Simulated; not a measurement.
Zincblende alloy of GaP and GaN (2 of 32 P sites exchanged), 64 atoms

Theory: DFT, PBEsol, PAW, plane waves.

Command:

```sh
dft run in.yaml --threads 8 --pin off --max-ram 118750MiB --runs-dir r --events-out ev --progress --plain --backend cuda --devices 0,
```

The input less its lattice and atoms:

```yaml
crystal:
  symmetry: { detect: false }
kpoints:
  mp_grid: { grid: [1, 1, 1], shift: [0.25, 0.25, 0.25] }
hamiltonian:
  xc: pbesol
scf:
  occupations: { method: fermi_dirac, width: 0.01 }
relax:
  f_tol: 0.03
  max_steps: 80
  escape_saddle: false
  adjacent_minimum: "off"
  cell: { fix: [shape] }
output:
  forces: true
  eigenvalues: true
  populations: true
```

Start:

```xyz
64
Lattice="10.7641 0.0000 0.0000 0.0000 10.7641 0.0000 0.0000 0.0000 10.7641" Properties=species:S:1:pos:R:3 pbc="T T T"
Ga   10.7489    0.0194   10.7567
Ga    0.0009   10.7515    5.3897
Ga    0.0182    5.3920    0.0327
Ga   10.7413    5.4057    5.4185
Ga    5.3526    0.0003    0.0102
Ga    5.3508   10.7516    5.3770
Ga    5.4034    5.4091    0.0186
Ga    5.3709    5.3758    5.3610
Ga    2.7020    2.6548    0.0130
Ga    2.6778    2.6921    5.3862
Ga    2.6743    8.0536   10.7640
Ga    2.7156    8.0686    5.3551
Ga    8.0584    2.6729    0.0215
Ga    8.0418    2.7097    5.4245
Ga    8.0803    8.0752   10.7549
Ga    8.0799    8.0685    5.3627
Ga    2.6841   10.7348    2.6721
Ga    2.7125    0.0328    8.0746
Ga    2.6650    5.4203    2.7101
Ga    2.7056    5.4067    8.0586
Ga    8.0614   10.7487    2.7063
Ga    8.0632    0.0081    8.1009
Ga    8.0704    5.3875    2.6915
Ga    8.1051    5.4183    8.1028
Ga    0.0139    2.7015    2.6563
Ga    0.0041    2.7386    8.0422
Ga    0.0125    8.0718    2.6749
Ga    0.0143    8.0649    8.0885
Ga    5.3759    2.6603    2.6839
Ga    5.3911    2.6639    8.0774
Ga    5.3539    8.0882    2.7089
Ga    5.3799    8.0926    8.0611
P     1.3903    1.3322    1.3296
P     1.3476    1.3440    6.7418
P     1.3835    6.7507    1.3587
P     1.3230    6.7280    6.7318
P     6.7188    1.3691    1.3288
P     6.7395    1.3529    6.7237
P     6.7663    6.7564    1.3978
P     6.7386    6.7548    6.7020
P     4.0722    3.9947    1.3328
P     4.0287    4.0417    6.7340
P     4.0176    9.4164    1.3611
P     4.0437    9.4293    6.7395
P     9.4351    4.0301    1.3328
P     9.4337    4.0378    6.7091
P     9.3980    9.4452    1.3484
P     9.4150    9.4144    6.7699
P     4.0770    1.3470    4.0359
P     4.0433    1.3483    9.3955
P     4.0304    6.7122    4.0237
P     4.0396    6.7433    9.4243
P     9.4116    1.3382    4.0112
P     9.4308    1.3667    9.4035
P     9.4159    6.7259    4.0538
P     1.3813    4.0343    4.0309
P     1.3591    9.4351    4.0158
P     1.3637    9.3670    9.4274
P     6.7499    4.0597    4.0514
P     6.7057    4.0114    9.4351
P     6.7421    9.4175    4.0267
P     6.7318    9.4333    9.3966
N     9.4360    6.7283    9.4633
N     1.4062    4.0196    9.4021
```

Steps:

```tsv
step	energy less the first (eV)	largest force component (eV/Å)	pressure (GPa)
start	0.000	2.672	0.89
1	-2.496	1.212	0.22
2	-3.407	0.368	0.34
3	-3.457	0.056	0.02
4	-3.458	0.021	0.00
5	-3.456	0.021	0.00
```

A structure on the way, about -3.41 eV from the start:

```
Ga P N
1.0
    10.74576    0.00000    0.00000
     0.00000   10.74576    0.00000
     0.00000    0.00000   10.74576
Ga P N
32 30 2
Cartesian
  0.0022 0.0081 10.7432
  10.7430 0.0000 5.4208
  0.0179 5.3640 10.4474
  0.0033 5.3789 5.3883
  5.3700 10.7455 0.0005
  5.3713 0.0014 5.3746
  5.3839 5.3841 0.0148
  5.3761 5.3721 5.4174
  2.4937 2.8872 10.5657
  2.6898 2.6858 5.3792
  2.6877 8.0536 0.0006
  2.6694 8.0381 5.4123
  8.0630 2.6876 0.0053
  8.0841 2.7132 5.4233
  8.2674 7.8647 10.5702
  8.0661 8.0617 5.3804
  2.6871 0.0219 2.6643
  2.6684 10.7379 8.0617
  2.6727 5.3714 2.6590
  2.5094 5.2012 8.2386
  8.0591 10.7275 2.6696
  8.0834 0.0201 8.0695
  8.0873 5.3744 2.6634
  8.2546 5.5601 8.2478
  0.0084 2.7068 2.6526
  0.1916 2.8959 8.2352
  0.0049 8.0478 2.6544
  10.5770 7.8732 8.2422
  5.3546 2.6861 2.6647
  5.3940 2.7069 8.0607
  5.3934 8.0629 2.6708
  5.3652 8.0459 8.0541
  1.3573 1.3938 1.2850
  1.3359 1.3959 6.7693
  1.3086 6.6740 1.2610
  1.2998 6.6718 6.8174
  6.7164 1.3432 1.3367
  6.7212 1.3431 6.7195
  6.7783 6.7279 1.3010
  6.7722 6.7116 6.7661
  3.9851 4.0271 1.2933
  3.9821 4.0345 6.7683
  4.0256 9.3995 1.3418
  4.0249 9.4018 6.7211
  9.4497 4.0710 1.2526
  9.4521 4.0854 6.8180
  9.3990 9.3633 1.2909
  9.4090 9.3512 6.7768
  4.0288 1.3448 4.0261
  3.9877 1.3921 9.4048
  4.0286 6.7118 4.0295
  3.9920 6.6727 9.3977
  9.4073 1.3496 4.0284
  9.4594 1.4043 9.3943
  9.4115 6.7193 4.0282
  1.3418 4.0342 4.0318
  1.3439 9.4044 4.0293
  1.2990 9.3534 9.4004
  6.7226 4.0336 4.0303
  6.7658 4.0811 9.4060
  6.7200 9.4009 4.0328
  6.7668 9.3576 9.4073
  9.4653 6.6625 9.3804
  1.2967 4.0884 9.3724
```

End:

```
Ga P N
1.0
    10.75792    0.00000    0.00000
     0.00000   10.75792    0.00000
     0.00000    0.00000   10.75792
Ga P N
32 30 2
Direct
  0.00053 0.99998 0.00014
  0.00080 0.00032 0.50572
  0.00032 0.50016 0.97249
  0.00054 0.50038 0.50055
  0.50049 0.00035 0.99916
  0.50062 0.00049 0.50016
  0.50017 0.50038 0.00018
  0.50050 0.50064 0.50572
  0.23015 0.27037 0.98342
  0.25047 0.25068 0.50107
  0.25034 0.75021 0.00026
  0.24844 0.74826 0.50461
  0.75031 0.25017 0.00024
  0.75260 0.25247 0.50441
  0.77047 0.73005 0.98343
  0.75084 0.75033 0.50108
  0.25013 0.00345 0.24753
  0.24829 0.99894 0.75072
  0.24878 0.50064 0.24727
  0.23316 0.48559 0.76573
  0.75077 0.99737 0.24761
  0.75263 0.00138 0.75092
  0.75231 0.49969 0.24737
  0.76753 0.51489 0.76596
  0.99989 0.25208 0.24734
  0.01501 0.26736 0.76590
  0.00081 0.74862 0.24728
  0.98570 0.73295 0.76580
  0.49755 0.25064 0.24762
  0.50150 0.25244 0.75098
  0.50362 0.74996 0.24753
  0.49909 0.74813 0.75070
  0.12520 0.13091 0.11896
  0.12484 0.13089 0.63109
  0.12099 0.62082 0.11608
  0.12062 0.62048 0.63413
  0.62521 0.12506 0.12469
  0.62565 0.12551 0.62612
  0.63111 0.62500 0.11902
  0.63106 0.62466 0.63109
  0.36968 0.37485 0.11898
  0.37000 0.37618 0.63100
  0.37549 0.87532 0.12472
  0.37523 0.87510 0.62591
  0.87943 0.37922 0.11573
  0.88027 0.38016 0.63422
  0.87502 0.86953 0.11901
  0.87637 0.86982 0.63102
  0.37488 0.12572 0.37521
  0.36957 0.13078 0.87594
  0.37561 0.62509 0.37526
  0.37035 0.62042 0.87445
  0.87578 0.12481 0.37533
  0.88028 0.13016 0.87502
  0.87556 0.62495 0.37458
  0.12509 0.37538 0.37458
  0.12527 0.87544 0.37528
  0.12055 0.87014 0.87443
  0.62498 0.37563 0.37534
  0.63031 0.38015 0.87504
  0.62585 0.87471 0.37525
  0.63093 0.86945 0.87591
  0.88155 0.61896 0.87387
  0.11911 0.38144 0.87377
```

The calculation finished and met its thresholds.

Time: 9.7 s of wall time on one NVIDIA GB300 with 8 processor threads, on a host shared with other runs; peak host memory 2 GiB.

Q: How much energy did the relaxation gain, and which atom moved most?

A: 3.46 eV in 5 steps, from a start with small random displacements; atom 9 (Ga) moved 0.39 Å, the median atom 0.06 Å (drift of the whole cell removed).
